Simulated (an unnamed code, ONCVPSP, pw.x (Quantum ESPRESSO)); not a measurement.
pw.x on fcc Ba: one setting changed

Potential: optimised norm-conserving Vanderbilt (ONCV), ONCVPSP 4.0.1, PBE; core [Kr] 4d10, reference 5s2 5p6 6s2; waves: 5s+6s: rc 2.60 bohr, ncon 4, nbas 9, qcut 3.6 1/bohr, 2 projectors; 5p: rc 3.05 bohr, ncon 4, nbas 8, qcut 4.6 1/bohr, 2 projectors, debl 0.6 Ha; d scattering state at 0.04 Ha: rc 3.05 bohr, ncon 4, nbas 9, qcut 3.2 1/bohr, 1 projector; local part: polynomial inside 2.50 bohr (lpopt 5, dvloc0 2 Ha); core correction: Teter function, fcfact 2, rcfact 1.5. In the p channel the program set the typed energies aside and used -0.689, 0.250 Ha. In the d channel the program set the typed energies aside and used 0.050 Ha.

The reference run (k-mesh 9³, cutoffs 50/200 Ry, Fermi–Dirac 0.01 Ry, mixing_beta 0.4, conv_thr 1e-9, no spin) gives 0.07 GPa at 64.378 Å³/atom, where all-electron LAPW gives 0.00 GPa. This run, with its own iteration cap, changes tot_charge to 3, a wrong or extreme entry chosen on purpose.

```
&control
  calculation='scf', prefix='x', pseudo_dir='./', outdir='./tmp', tstress=.true., disk_io='none'
/
&system
  ibrav=0, nat=1, ntyp=1, ecutwfc=50, ecutrho=200, nbnd=12,
  occupations='smearing', smearing='fd', degauss=0.01, tot_charge=3
/
&electrons
  conv_thr=1e-09, mixing_beta=0.4, electron_maxstep=70
/
ATOMIC_SPECIES
Ba 1.0 Ba.UPF
CELL_PARAMETERS angstrom
  0.00000000 3.18104023 3.18104023
  3.18104023 0.00000000 3.18104023
  3.18104023 3.18104023 0.00000000
ATOMIC_POSITIONS crystal
Ba 0.0000 0.0000 0.0000
K_POINTS automatic
9 9 9 0 0 0
```

```bash
pw.x < Ba.scf.in > Ba.scf.out
```

Task: How does the run end?

Result: It converges in 9 iterations; the free energy moves by -2.79 eV/atom and the pressure by -63.20 GPa. The cell is charged against a uniform background, so energy and pressure depend on the zero of the potential and are not those of the crystal.

```
Message from routine setup:
     using ibrav=0 with symmetry is DISCOURAGED, use correct ibrav instead
     lattice parameter (alat)  =       8.5013  a.u.
     unit-cell volume          =     434.4443 (a.u.)^3
     number of electrons       =         7.00
     number of Kohn-Sham states=           12
     kinetic-energy cutoff     =      50.0000  Ry
     charge density cutoff     =     200.0000  Ry
     scf convergence threshold =      1.0E-09
     Exchange-correlation= PBE
     number of k points=    35  Fermi-Dirac smearing, width (Ry)=  0.0100
     iteration #  1     ecut=    50.00 Ry     beta= 0.40
     total energy              =     -54.96305934 Ry
     estimated scf accuracy    <       0.89445431 Ry
     iteration #  2     ecut=    50.00 Ry     beta= 0.40
     total energy              =     -54.87967263 Ry
     estimated scf accuracy    <       0.19078116 Ry
     iteration #  3     ecut=    50.00 Ry     beta= 0.40
     total energy              =     -54.91156150 Ry
     estimated scf accuracy    <       0.00436734 Ry
     iteration #  4     ecut=    50.00 Ry     beta= 0.40
     negative rho (up, down):  2.471E-07 0.000E+00
     total energy              =     -54.91160544 Ry
     estimated scf accuracy    <       0.00038446 Ry
     iteration #  5     ecut=    50.00 Ry     beta= 0.40
     total energy              =     -54.91168359 Ry
     estimated scf accuracy    <       0.00002531 Ry
     iteration #  6     ecut=    50.00 Ry     beta= 0.40
     total energy              =     -54.91168456 Ry
     estimated scf accuracy    <       0.00000127 Ry
     iteration #  7     ecut=    50.00 Ry     beta= 0.40
     total energy              =     -54.91168479 Ry
     estimated scf accuracy    <       0.00000002 Ry
     iteration #  8     ecut=    50.00 Ry     beta= 0.40
     total energy              =     -54.91168479 Ry
     estimated scf accuracy    <          6.7E-09 Ry
     iteration #  9     ecut=    50.00 Ry     beta= 0.40
     the Fermi energy is    -9.8564 ev
!    total energy              =     -54.91168479 Ry
     estimated scf accuracy    <          3.2E-11 Ry
     smearing contrib. (-TS)   =      -0.02628026 Ry
     The total energy is F=E-TS. E is the sum of the following terms:
     one-electron contribution =     -15.75789932 Ry
     hartree contribution      =       8.14716285 Ry
     xc contribution           =      -9.13927285 Ry
     ewald contribution        =     -38.13539522 Ry
     convergence has been achieved in   9 iterations
          total   stress  (Ry/bohr**3)                   (kbar)     P=     -631.26
     Message from routine punch:
     Nothing written, as per user request (disk_io='none')
```

The run took about 16 s on one core of a shared host (Intel(R) Xeon(R) Platinum 8375C CPU @ 2.90GHz, 64 threads, 248 GiB, load 35).

The version of Quantum ESPRESSO was 7.5.
